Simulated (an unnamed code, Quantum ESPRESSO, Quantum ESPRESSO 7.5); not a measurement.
**SrO(001): dielectric constant from slabs in a field**

Wanted: electronic and ionic screening from finite-field slabs, the first being SrO(001), 5 layers.

Method: plane-wave DFT, PBE, GBRV ultrasoft pseudopotentials (geometry by the unnamed code with PAW datasets; geometry under PBE), in Quantum ESPRESSO 7.5.

### Step 1. The starting structure

The cell holds 10 atoms: 5 Sr and 5 O. Cell: a = 3.677 Å, b = 3.677 Å, c = 26.400 Å, α = 90.0°, β = 90.0°, γ = 90.0°. It derives from SrO. Vacuum lies along c.

### Step 2. Geometry from the unnamed code, 5 layers

A relaxation in the unnamed code fixes the structure of this slab for the runs on it.

input.yaml reads:

```yaml
crystal:
  lattice:
    - [3.6769552622, 0.0, 0.0]
    - [0.0, 3.6769552622, 0.0]
    - [0.0, 0.0, 26.4]
  atoms:
    - { symbol: Sr, position: [0.0, 0.0, 0.303030303] }
    - { symbol: O, position: [0.5, 0.5, 0.303030303] }
    - { symbol: Sr, position: [0.5, 0.5, 0.4015151515] }
    - { symbol: O, position: [0.0, 0.0, 0.4015151515] }
    - { symbol: Sr, position: [0.0, 0.0, 0.5] }
    - { symbol: O, position: [0.5, 0.5, 0.5] }
    - { symbol: Sr, position: [0.5, 0.5, 0.5984848485] }
    - { symbol: O, position: [0.0, 0.0, 0.5984848485] }
    - { symbol: Sr, position: [0.0, 0.0, 0.696969697] }
    - { symbol: O, position: [0.5, 0.5, 0.696969697] }
kpoints:
  mp_grid: { grid: [6, 6, 1] }
hamiltonian:
  xc: pbe
scf:
  occupations: { method: fixed }
  convergence: { dr2_threshold: 1.0e-09 }
efield:
  axis: 3
  dipole_correction: true
  ramp_position: 0.97
  ramp_width: 0.04
relax:
  f_tol: 0.003
output:
  write_potential: true
  write_density: true
  volumetric_format: npy
```

Launch:

```
> dft run input.yaml --threads 8 --pin off --max-ram 16384MiB --backend cpu --events-out ev --progress --plain --runs-dir out
```

Numbers of over 12 decimals in the logs are rounded to 6 here.

Log:

```text
Engine: dft, aarch64-unknown-linux-gnu
Pseudopotentials: kind: paw
Pseudopotential: Sr, paw, valence charge 10, recommended cutoff 420 eV (normal), Sr.paw
Pseudopotential: O, paw, valence charge 6, recommended cutoff 420 eV (normal), O.paw
Functional definition: PBE
  parameter kappa = 0.804
  parameter beta = 0.066725
  exchange = pbe_x(kappa = kappa, mu = beta*pi^2/3)
  correlation = pbe_c(beta = beta)
Crystal: 10 atoms, lattice volume = 356.928 Å³
Basis set: ecut = 420 eV, 6977 PW (Γ), exchange–correlation on 50×50×360 points (8 copies of the dense FFT grid, shifted against one another)
Bands: 50, of which v1, the nominal top of the filled ones, is band 40 counted from 1 (39 counted from 0)
Symmetry: 8 space group operations
k-points: 10 of 36
Non-local potential: Sr, projectors of the file, l = 0: 3, l = 1: 2, l = 2: 2
Non-local potential: O, projectors of the file, l = 0: 2, l = 1: 2, l = 2: 1
PAW form: soft (Blöchl's): semilocal exchange-correlation on the pseudo side does not see the compensation charge
PAW one-centre angular grid: Sr, 110 points (default); XC on 64 Gauss nodes
PAW one-centre angular grid: O, 110 points (default); XC on 64 Gauss nodes
Initial density: superposition of atomic densities (neutral atoms: chi_scale 0, normalization atom), corrected by the library's trained network
Initial wavefunctions: pseudopotential atomic-orbital guess
Functional: x = pbe(κ = 0.804, μ = 0.219515), c = pbe(β = 0.066725)
SCF iter   1: F=—  HF=-20572.237699 eV  |F-HF|=—  |Δ(HF+E_count)|=         —  Δρ=6.98e-4  dr2=3.31e-3  ethr=1.77e-3  p=0.000 e·Å  D=1.27e-4 V/Å  ΔV_dip=-0.00 eV  dr2_dipole=9.39e-8  V_vac-E_F(+/−)=3.57/3.58 eV  ⟨swp⟩=6.4  Hψ=2424  notcnv=0  defer=67
efield: sawtooth ramp at fractional position 0.9700 (set: `efield.ramp_position`, or a place that a band, a saddle search or an elastic batch's reference lends), width 0.0400; the density the first Hamiltonian is built on has a dipole p = 0.000 e·Å; the dipole correction subtracts the counter field D = 1.27e-4 V/Å, which shifts the + side's vacuum level by -0.00 eV against the − side's; the planar-averaged density in the ramp window peaks in size at 5.8e-6 e/Å³
preconditioner: auto → Resta (q_TF=auto, 2.126 Å⁻¹)  ε∞=2.3  [insulator: Δε(μ)=2.581 eV  Ē_g=14.216 eV  n_scr=60 (ndim 8)  ℏωp=16.4 eV  f_vac=0.479  ε∞_Penn≈2.3  vacuum switching on, ρ_ref=1.5e-2 e/Å³]
SCF iter   2: F=—  HF=-20572.241657 eV  |F-HF|=—  |Δ(HF+E_count)|=   3.96e-3  Δρ=5.03e-4  dr2=9.06e-4  ethr=4.13e-6  p=0.000 e·Å  D=2.69e-5 V/Å  ΔV_dip=-0.00 eV  dr2_dipole=2.49e-11  V_vac-E_F(+/−)=3.66/3.66 eV  ⟨swp⟩=4.2  Hψ=1316  notcnv=0  defer=80
density mixer auto → msr1: gapped (density of states about μ 0.02 of a free-electron gas's, 60 screened modes)
SCF iter   3: F=—  HF=-20572.242069 eV  |F-HF|=—  |Δ(HF+E_count)|=   4.13e-4  Δρ=3.20e-4  dr2=3.43e-4  ethr=1.13e-6  p=0.000 e·Å  D=5.84e-6 V/Å  ΔV_dip=-0.00 eV  dr2_dipole=6.60e-10  V_vac-E_F(+/−)=3.71/3.71 eV  ⟨swp⟩=3.0  Hψ=834  notcnv=0  defer=80
SCF iter   4: F=—  HF=-20572.242198 eV  |F-HF|=—  |Δ(HF+E_count)|=   1.29e-4  Δρ=7.10e-5  dr2=2.08e-5  ethr=4.28e-7  p=-0.000 e·Å  D=-1.28e-6 V/Å  ΔV_dip=0.00 eV  dr2_dipole=5.75e-10  V_vac-E_F(+/−)=3.73/3.73 eV  ⟨swp⟩=3.0  Hψ=653  notcnv=0  defer=79
SCF iter   5: F=—  HF=-20572.242235 eV  |F-HF|=—  |Δ(HF+E_count)|=   3.72e-5  Δρ=2.42e-5  dr2=1.48e-6  ethr=2.59e-8  p=0.000 e·Å  D=1.76e-6 V/Å  ΔV_dip=-0.00 eV  dr2_dipole=9.43e-12  V_vac-E_F(+/−)=3.74/3.74 eV  ⟨swp⟩=3.6  Hψ=878  notcnv=0  defer=79
SCF iter   6: F=—  HF=-20572.241730 eV  |F-HF|=—  |Δ(HF+E_count)|=   5.06e-4  Δρ=2.23e-5  dr2=1.67e-6  ethr=1.86e-9  p=0.000 e·Å  D=1.00e-6 V/Å  ΔV_dip=-0.00 eV  dr2_dipole=1.01e-11  V_vac-E_F(+/−)=3.74/3.74 eV  ⟨swp⟩=2.0  Hψ=834  notcnv=0  defer=78
SCF iter   7: F=—  HF=-20572.241729 eV  |F-HF|=—  |Δ(HF+E_count)|=   1.81e-7  Δρ=3.29e-6  dr2=3.65e-8  ethr=1.86e-9  p=0.000 e·Å  D=1.29e-6 V/Å  ΔV_dip=-0.00 eV  dr2_dipole=3.57e-12  V_vac-E_F(+/−)=3.74/3.74 eV  ⟨swp⟩=2.0  Hψ=790  notcnv=0  defer=78
SCF iter   8: F=—  HF=-20572.241729 eV  |F-HF|=—  |Δ(HF+E_count)|=   3.43e-8  Δρ=1.59e-6  dr2=7.74e-9  ethr=4.56e-11  p=0.000 e·Å  D=2.01e-6 V/Å  ΔV_dip=-0.00 eV  dr2_dipole=2.84e-13  V_vac-E_F(+/−)=3.74/3.74 eV  ⟨swp⟩=2.1  Hψ=769  notcnv=0  defer=78
SCF iter   9: F=—  HF=-20572.241729 eV  |F-HF|=—  |Δ(HF+E_count)|=   1.75e-9  Δρ=9.89e-7  dr2=3.58e-9  ethr=9.68e-12  p=0.000 e·Å  D=1.92e-6 V/Å  ΔV_dip=-0.00 eV  dr2_dipole=4.11e-14  V_vac-E_F(+/−)=3.74/3.74 eV  ⟨swp⟩=2.0  Hψ=790  notcnv=0  defer=78
SCF iter  10: F=-20572.241729 eV  HF=-20572.241729 eV  |F-HF|=2.73e-10  |Δ(HF+E_count)|=  2.58e-10  Δρ=3.48e-7  dr2=4.49e-10  ethr=1.25e-12  p=0.000 e·Å  D=1.87e-6 V/Å  ΔV_dip=-0.00 eV  dr2_dipole=2.37e-15  V_vac-E_F(+/−)=3.74/3.74 eV  ⟨swp⟩=6.9  Hψ=3018  notcnv=0
SCF 1 converged in 10 iterations: F = -20572.241729 eV  dr2 = 4.49e-10
  greatest PAW one-centre occupation: 0.987 electrons in one spin orbital (limit 2), on the Sr atom at site 2 (counted from 0), in its partial waves of l = 0
relax step   1: F+E_penalty+E_count = -20572.24172942 eV  Δ(F+E_penalty+E_count) = +0.000e0 eV  max|allowed force component| = 3.948e-1 eV/Å  Δτ_max = 0.0000 Å  (10 SCF iters, accepted)
Initial density: handed on by an earlier stage of this run
Initial wavefunctions: those handed on with the density
iter 1 solved again at ethr=1.04e-3 eV; its pass at ethr=3.10e-3 eV (dr2=8.33e-1 eV) is discarded
SCF iter   1: F=—  HF=-20572.377417 eV  |F-HF|=—  |Δ(HF+E_count)|=         —  Δρ=7.79e-3  dr2=8.58e-1  ethr=1.04e-3  p=-0.000 e·Å  D=-7.44e-7 V/Å  ΔV_dip=0.00 eV  dr2_dipole=2.46e-11  V_vac-E_F(+/−)=3.90/3.90 eV  ⟨swp⟩=1.0  Hψ=1847  notcnv=0  defer=62
efield: sawtooth ramp at fractional position 0.9700 (set: `efield.ramp_position`, or a place that a band, a saddle search or an elastic batch's reference lends), width 0.0400; the density the first Hamiltonian is built on has a dipole p = -0.000 e·Å; the dipole correction subtracts the counter field D = -7.44e-7 V/Å, which shifts the + side's vacuum level by +0.00 eV against the − side's; the planar-averaged density in the ramp window peaks in size at 2.0e-6 e/Å³
preconditioner: auto → Resta (q_TF=auto, 2.126 Å⁻¹)  ε∞=2.4  [insulator: Δε(μ)=2.586 eV  Ē_g=14.098 eV  n_scr=60 (ndim 8)  ℏωp=16.4 eV  f_vac=0.480  ε∞_Penn≈2.4  vacuum switching on, ρ_ref=1.4e-2 e/Å³]
[...]
SCF iter  11: F=-20572.281429 eV  HF=-20572.281429 eV  |F-HF|=5.09e-11  |Δ(HF+E_count)|=   1.02e-9  Δρ=3.65e-7  dr2=3.41e-10  ethr=1.25e-12  p=-0.000 e·Å  D=-6.24e-7 V/Å  ΔV_dip=0.00 eV  dr2_dipole=2.50e-17  V_vac-E_F(+/−)=3.61/3.61 eV  ⟨swp⟩=8.0  Hψ=3021  notcnv=0
SCF 3 converged in 11 iterations: F = -20572.281429 eV  dr2 = 3.41e-10
relax step   3: F+E_penalty+E_count = -20572.28142910 eV  Δ(F+E_penalty+E_count) = -3.970e-2 eV  max|allowed force component| = 1.299e-1 eV/Å  Δτ_max = 0.0942 Å  (11 SCF iters, accepted)
[...]
relax step   4: F+E_penalty+E_count = -20572.28295543 eV  Δ(F+E_penalty+E_count) = -1.526e-3 eV  max|allowed force component| = 1.371e-2 eV/Å  Δτ_max = 0.0156 Å  (8 SCF iters, accepted)
SCF iter   1: F=—  HF=-20572.283553 eV  |F-HF|=—  |Δ(HF+E_count)|=         —  Δρ=9.23e-5  dr2=1.10e-4  ethr=1.88e-7  p=-0.000 e·Å  D=-2.67e-7 V/Å  ΔV_dip=0.00 eV  dr2_dipole=1.11e-14  V_vac-E_F(+/−)=3.60/3.60 eV  ⟨swp⟩=3.7  Hψ=1165  notcnv=0  defer=80
efield: sawtooth ramp at fractional position 0.9700 (set: `efield.ramp_position`, or a place that a band, a saddle search or an elastic batch's reference lends), width 0.0400; the density the first Hamiltonian is built on has a dipole p = -0.000 e·Å; the dipole correction subtracts the counter field D = -2.67e-7 V/Å, which shifts the + side's vacuum level by +0.00 eV against the − side's; the planar-averaged density in the ramp window peaks in size at 3.5e-6 e/Å³
preconditioner: auto → Resta (q_TF=auto, 2.126 Å⁻¹)  ε∞=2.4  [insulator: Δε(μ)=2.474 eV  Ē_g=14.003 eV  n_scr=60 (ndim 8)  ℏωp=16.4 eV  f_vac=0.484  ε∞_Penn≈2.4  vacuum switching on, ρ_ref=1.4e-2 e/Å³]
SCF iter   2: F=—  HF=-20572.283516 eV  |F-HF|=—  |Δ(HF+E_count)|=   3.69e-5  Δρ=3.99e-5  dr2=1.06e-5  ethr=1.38e-7  p=-0.000 e·Å  D=-2.42e-7 V/Å  ΔV_dip=0.00 eV  dr2_dipole=8.64e-15  V_vac-E_F(+/−)=3.60/3.60 eV  ⟨swp⟩=2.0  Hψ=735  notcnv=0  defer=67  κ⁻¹=1.0e0(r=1)
density mixer auto → broyden: gapped, where msr1 would fit the directions that read negative (density of states about μ 0.03 of a free-electron gas's, 60 screened modes)
SCF iter   3: F=—  HF=-20572.283510 eV  |F-HF|=—  |Δ(HF+E_count)|=   6.20e-6  Δρ=1.91e-5  dr2=1.21e-6  ethr=1.33e-8  p=-0.000 e·Å  D=-2.09e-7 V/Å  ΔV_dip=0.00 eV  dr2_dipole=1.19e-14  V_vac-E_F(+/−)=3.60/3.60 eV  ⟨swp⟩=2.0  Hψ=617  notcnv=0  defer=49  κ⁻¹=5.8e-2(r=2)
SCF iter   4: F=—  HF=-20572.282986 eV  |F-HF|=—  |Δ(HF+E_count)|=   5.24e-4  Δρ=9.63e-6  dr2=3.03e-7  ethr=1.51e-9  p=-0.000 e·Å  D=-2.33e-7 V/Å  ΔV_dip=0.00 eV  dr2_dipole=9.76e-16  V_vac-E_F(+/−)=3.60/3.60 eV  ⟨swp⟩=2.0  Hψ=699  notcnv=0  defer=44  κ⁻¹=7.9e-3(r=3)
SCF iter   5: F=—  HF=-20572.282986 eV  |F-HF|=—  |Δ(HF+E_count)|=   1.84e-8  Δρ=2.30e-6  dr2=1.44e-8  ethr=3.79e-10  p=-0.000 e·Å  D=-2.46e-7 V/Å  ΔV_dip=0.00 eV  dr2_dipole=2.74e-17  V_vac-E_F(+/−)=3.60/3.60 eV  ⟨swp⟩=2.0  Hψ=741  notcnv=0  defer=44  κ⁻¹=2.8e-4(r=4)
SCF iter   6: F=—  HF=-20572.282986 eV  |F-HF|=—  |Δ(HF+E_count)|=   5.50e-9  Δρ=8.68e-7  dr2=2.46e-9  ethr=1.79e-11  p=-0.000 e·Å  D=-2.44e-7 V/Å  ΔV_dip=0.00 eV  dr2_dipole=7.29e-16  V_vac-E_F(+/−)=3.60/3.60 eV  ⟨swp⟩=2.0  Hψ=786  notcnv=0  defer=44  κ⁻¹=1.0e-4(r=5)
SCF iter   7: F=-20572.282986 eV  HF=-20572.282986 eV  |F-HF|=2.07e-10  |Δ(HF+E_count)|=  5.35e-10  Δρ=3.38e-7  dr2=3.29e-10  ethr=1.25e-12  p=-0.000 e·Å  D=-2.38e-7 V/Å  ΔV_dip=0.00 eV  dr2_dipole=7.43e-17  V_vac-E_F(+/−)=3.60/3.60 eV  ⟨swp⟩=8.0  Hψ=3044  notcnv=0
SCF 5 converged in 7 iterations: F = -20572.282986 eV  dr2 = 3.29e-10
relax step   5: F+E_penalty+E_count = -20572.28298606 eV  Δ(F+E_penalty+E_count) = -3.062e-5 eV  max|allowed force component| = 5.983e-4 eV/Å  Δτ_max = 0.0015 Å  (7 SCF iters, accepted)
NSCF: frozen V_eff on 10 k-points
the band table was solved once a step of the walk had ended and its energy, with any forces and stress, was formed, with the checks that follow a solve (3031 applications of the Hamiltonian). They found nothing against the state; the energy, forces and stress were not computed again (output.eigenvalues in the input reference)
WARN: The output density's exchange-correlation potential varies sharply where the density is thin. Do not read a vacuum level from v_tot or v_xc, or from such a field of the output density. On a cell that repeats whose density bears no net charge and no dipole along the vacuum's axis use v_es (v_loc + v_h of the components); under efield.dipole_correction with no amplitude use v_es + v_field, which holds any externa [...]
SCF converged after 7 iterations
Stability not checked: this state was not tested for a lower state beside it, because the mixer in use, unlike msr1, does not test its closes by its own steps (another_mixer; see scf.mixing.algorithm and scf.lower_state_search)
Free energy (F): -20572.282986 eV
Harris-Foulkes:  -20572.282986 eV  (|F-HF|=2.07e-10)
Internal energy: -20572.282986 eV  (E = F + TS)
E sigma→0 (E₀):  -20572.282986 eV
Fermi energy:    1.983345 eV
Dipole field:    D = -0.000000 V/Å  (p = -0.000000 e·Å, saw-weighted, corrected)
Work function:   Φ+ = 3.6006 eV   Φ− = 3.6007 eV
Levels:          The Fermi level and band energies are counted from a zero that moves with the ramp; work functions are not
--- Per-component energies (eV) ---
  E_band       = -783.967732
  E_kinetic    = 2106.538218
  E_local      = -55226.613234  (includes V_loc(G=0)·N_el)
  E_nonlocal   = 1249.665719
  E_hartree    = 26378.451126
  E_xc         = -1243.929494
  E_vxc        = -1291.817433  (∫ρ·V_xc dr)
  E_paw        = -14261.034862  (= ΣΔE_a)
  E_vpaw       = -378.655292  (= ΣTr[D̂ρ^β])
  E_aug_tail   = 0.011921  (compensation charges beyond the density's cutoff)
  E_efield     = 0.000000  (sawtooth field / dipole correction)
  E_vefield    = 0.000005  (∫n·V_field dr)
  E_ewald      = 20424.627621
  E_smearing   = -0.000000  (= −TS)
  E_closure    = -0.000000  (closes the sum)
  Σ components = -20572.282986   (vs F -20572.282986, Δ=0.00e0)
--- Forces (eV/Å), atoms counted from 1 ---
  atom   1  Sr     0.00000000     0.00000000     0.00057062
  atom   2  O      0.00000000     0.00000000     0.00059800
  atom   3  Sr    -0.00000000     0.00000000    -0.00041179
  atom   4  O     -0.00000000    -0.00000000    -0.00049151
  atom   5  Sr     0.00000000     0.00000000     0.00000080
  atom   6  O     -0.00000000    -0.00000000    -0.00000042
  atom   7  Sr     0.00000000     0.00000000     0.00041082
  atom   8  O      0.00000000     0.00000000     0.00049189
  atom   9  Sr    -0.00000000     0.00000000    -0.00057002
  atom  10  O     -0.00000000    -0.00000000    -0.00059830
  max |Σ_I F_I| component: 9.77e-8 eV/Å
--- Band table (eV; the first three rows and the last of 10) ---
  k-point 0: bands = [... 36 lower, 1.9736, 1.9736, 1.9833, 1.9833, 4.4586, 4.5609, 5.2583, 5.6598, ... 6 higher]
  k-point 1: bands = [... 36 lower, 1.5285, 1.6963, 1.7190, 1.7268, 4.7996, 4.8710, 5.9421, 6.0721, ... 6 higher]
  k-point 2: bands = [... 36 lower, 1.2652, 1.2717, 1.3650, 1.5688, 5.6567, 5.7009, 7.0051, 7.5087, ... 6 higher]
  k-point 9: bands = [... 36 lower, 1.7124, 1.7788, 1.7788, 1.8921, 5.4738, 5.4738, 6.3310, 6.3310, ... 6 higher]
--- Relaxed structure (5 steps of the walk, 4 accepted, 0 SCFs on fresh bases) ---
  F+E_penalty+E_count = -20572.28298606 eV   max|allowed force component| = 5.983e-4 eV/Å
  atoms:
    - { symbol: Sr, position: [2.33392739846384e-18, 0, 0.304703] }
    - { symbol: O, position: [0.500000, 0.500000, 0.306844] }
    - { symbol: Sr, position: [0.500000, 0.500000, 0.401542] }
    - { symbol: O, position: [-1.164853427198787e-18, 0, 0.400680] }
    - { symbol: Sr, position: [0, 0, 0.500000] }
    - { symbol: O, position: [0.500000, 0.500000, 0.500000] }
    - { symbol: Sr, position: [0.500000, 0.500000, 0.598458] }
    - { symbol: O, position: [1.1648488509029147e-18, 0, 0.599320] }
    - { symbol: Sr, position: [-2.3339281167719673e-18, 0, 0.695297] }
    - { symbol: O, position: [0.500000, 0.500000, 0.693156] }
```

Run time: 22 s. Hardware: 8 threads of Arm Neoverse N1, shared host; peak memory 0.95 GiB.

The steps of the relaxation:

| step | energy less that of the first step (eV) | largest force component (eV/Å) |
| --- | --- | --- |
| 1 | 0.0000 | 0.3948 |
| 2 | 0.1249 | 0.9527 |
| 3 | -0.0397 | 0.1299 |
| 4 | -0.0412 | 0.0137 |
| 5 | -0.0413 | 0.0006 |

Relaxation step 2 was tried and not accepted.

Forces are held to the 8 operations that the run works with; a distortion that breaks them can't arise in this run.

The atoms that moved most (Å):

| atom | dx | dy | dz | length |
| --- | --- | --- | --- | --- |
| O2 | 0.000 | 0.000 | 0.101 | 0.101 |
| O10 | 0.000 | 0.000 | -0.101 | 0.101 |
| Sr9 | 0.000 | 0.000 | -0.044 | 0.044 |
| Sr1 | 0.000 | 0.000 | 0.044 | 0.044 |
| O4 | 0.000 | 0.000 | -0.022 | 0.022 |
| O8 | 0.000 | 0.000 | 0.022 | 0.022 |

The relaxation lowers the energy by 4 meV an atom.

Numbers from this step:

| Quantity | Value |
| --- | --- |
| free energy | -20572.2830 eV |
| gap by band count | 2.475 eV |
| symmetry operations | 8 |
| dipole along the normal | -4.53e-7 e·Å |
| valence top, on the run's zero | 1.983 eV |
| vacuum level at the upper face over the valence top of the mesh | 3.601 eV |
| vacuum level at the lower face over the valence top of the mesh | 3.601 eV |

(Part 1 of 7 ends here.)

[Logs are printed without paths, hosts, clocks, repeated set-up lines and the standing remarks that a program may print on its own settings, such as how far it seeks lower states.]

[Hosts, paths, dates, database ids (printed as entryN), source tags and the programs' standing remarks are cut or masked in the printed files.]

[Maps of the electrostatic potential energy from the unnamed code leave out the sawtooth potential of an applied field or a dipole correction, so their vacuum need not be flat; planar profiles and work functions include it.]
